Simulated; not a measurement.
Predict the output of the script below (the DFT code, driven from Python).

The script, `series_tib2.py`:
```python
"""A chemical series on the AlB2 structure: relaxed cells and their trends."""

import csv
import warnings

import dft
import numpy as np

XC = "lda"
CUTOFF = 550
KSPACING = 0.16
FILLING = "fermi_dirac"
WIDTH_EV = 0.1


def alb2(a_site, b_site, a):
    return (
        dft.Lattice.from_parameters(a, a, 1.1 * a, alpha=90, beta=90, gamma=120)
        .space_group(191)
        .atom(a_site, (0, 0, 0))
        .atom(b_site, (1 / 3, 2 / 3, 0.5))
    )


def ground_state(name, crystal, relax=True):
    calc = (
        crystal.calculation()
        .functional(XC)
        .basis(CUTOFF)
        .kpoints(spacing=KSPACING)
        .occupations(FILLING, width=WIDTH_EV)
        .stress()
        .band_table()
    )
    if relax:
        calc = calc.relax(force_tolerance=0.01, max_steps=60, cell=True)
    return calc.run(threads=1, backend="cpu")

def bulk_modulus(name, outcome, step=0.02):
    # B = -V dP/dV from the pressures of two uniformly scaled cells, atoms held at their fractions
    pressure = []
    for factor in (1 - step, 1.0, 1 + step):
        cell = dft.Crystal(lattice=dft.Lattice.of(outcome.lattice.cell_ang * factor ** (1 / 3)))
        for site in outcome.report["lattice"]["sites"]:
            cell = cell.atom(site["symbol"], site["position_frac"])
        pressure.append(np.trace(ground_state(name, cell, relax=False).report["stress_gpa"]) / 3)
    slope, bend = (pressure[0] - pressure[2]) / (2 * step), abs(pressure[0] + pressure[2] - 2 * pressure[1])
    # a jump of mesh or basis between the cells shows as a kink: no modulus then
    return float(slope) if bend < 12 * step**2 * abs(slope) + 0.15 and abs(pressure[1]) < 1.5 else float("nan")


def volume_per_atom(outcome):
    return abs(np.linalg.det(outcome.lattice.cell_ang)) / len(outcome.lattice.sites)

# the lattice constants below are starting guesses
warnings.simplefilter("ignore")

phases = {}
phases["TiB2"] = alb2("Ti", "B", 3.0)
phases["ZrB2"] = alb2("Zr", "B", 3.18)
phases["HfB2"] = alb2("Hf", "B", 3.18)

done = {}
for name, crystal in phases.items():
    try:
        done[name] = ground_state(name, crystal)
    except dft.NonConvergedError as error:
        print(name, "did not converge:", str(error)[:120])

rows = [(name, float(np.linalg.norm(o.lattice.cell_ang[0])), volume_per_atom(o), bulk_modulus(name, o)) for name, o in done.items()]
with open("series.csv", "w", newline="") as handle:
    writer = csv.writer(handle)
    writer.writerow(["compound", "a (A)", "V (A^3/atom)", "B (GPa)"])
    writer.writerows([round(v, 4) if isinstance(v, float) else v for v in row] for row in rows)
print(open("series.csv").read())
```

```console
$ python series_tib2.py
compound,a (A),V (A^3/atom),B (GPa)
TiB2,2.9939,8.1754,281.9245
ZrB2,3.1328,9.8838,261.8025
HfB2,3.1033,9.5126,275.4973
```

From smallest to largest: TiB2 (8.18 Å³), HfB2 (9.51 Å³) and ZrB2 (9.88 Å³). The largest is 21 % above the smallest.

Notes:
- Spin is left out of this run.
- The bulk modulus is taken at fixed shape and positions, an upper value where these are free.
- Pressure is positive in compression.
- Spin-orbit coupling, which matters for elements this heavy, is left out.
- The cells are built on a prototype by substitution; a member may or may not take this structure in nature.
- Run time: 110 s on 1 thread of Intel(R) Xeon(R) 6975P-C (Granite Rapids) (shared host), peak memory 0.57 GiB.
